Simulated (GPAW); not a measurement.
CuO:

```
Cu O
1.0
     3.17953    0.00000    0.00000
    -1.58977    2.75356    0.00000
     0.00000    0.00000    4.43149
Cu O
2 2
Direct
  0.00000 0.00000 0.00000
  0.00000 0.00000 0.50000
  0.33333 0.66667 0.25000
  0.66667 0.33333 0.75000
```

Measurements of this composition are mostly on another form, of space group No. 15.

```yaml
Program: GPAW 26.7.0
Task: relaxation of cell and atoms
Functional: RPBE
Dispersion: D3
Potentials_or_basis: the program's PAW data sets (release 1.2.1) made for this functional
Cutoff: 800 eV
Basis: pw
k_mesh: 6 × 6 × 4
Occupations: fermi-dirac, width 0.05 eV
Spin: no spin polarisation
```

At the start: pressure 5.9 GPa; volume 9.70 Å³/atom.

Task: How do energy, volume and symmetry change on relaxing?

Result: Over 10 steps the energy falls by 167.3 meV/atom; space group P6_3/mmc (No. 194, to 0.05 Å).

Step by step:
```tsv
step	energy change (eV)	largest force (eV/Å)	pressure (GPa)	volume (Å³)
1	0.0000	0.0000	5.86	38.80
2	-0.0752	0.0000	4.70	38.95
3	-0.4280	0.0000	-1.31	39.79
4	-0.5963	0.0001	-5.47	40.49
5	-0.6284	0.0001	-6.59	40.64
6	-0.6401	0.0001	-6.34	40.49
7	-0.6569	0.0001	-4.64	39.93
8	-0.6668	0.0000	-1.90	39.20
9	-0.6689	0.0001	-0.18	38.83
10	-0.6693	0.0001	0.07	38.79
```

Final structure:
```cif
data_structure
_symmetry_space_group_name_H-M 'P 1'
_symmetry_Int_Tables_number 1
_cell_length_a 2.9689
_cell_length_b 2.9689
_cell_length_c 5.0820
_cell_angle_alpha 90.000
_cell_angle_beta 90.000
_cell_angle_gamma 120.000
_cell_volume 38.79
loop_
_atom_site_label
_atom_site_type_symbol
_atom_site_fract_x
_atom_site_fract_y
_atom_site_fract_z
_atom_site_occupancy
Cu1 Cu 0.00000 0.00000 0.00000 1
Cu2 Cu 0.00000 0.00000 0.50000 1
O1 O 0.33333 0.66667 0.25001 1
O2 O 0.66667 0.33333 0.74999 1
```

Caveat: the k mesh is coarse (spacing up to 0.38 Å⁻¹), so the values aren't converged; with this Cu data set, volumes or pressures lay over 1.5 % or 2 GPa off other programs in two to four cells of ten; the real-space grid changes only in steps as the cell moves; the run has no spin polarisation; pairwise dispersion overbinds metals, which lowers pressure and volume.

Timing: the RPBE+D3 cell relaxation behind this (4 atoms in its input) took 2.6 min on one thread of Intel Xeon 6975P-C (Granite Rapids). The host was shared, so the time is rough.
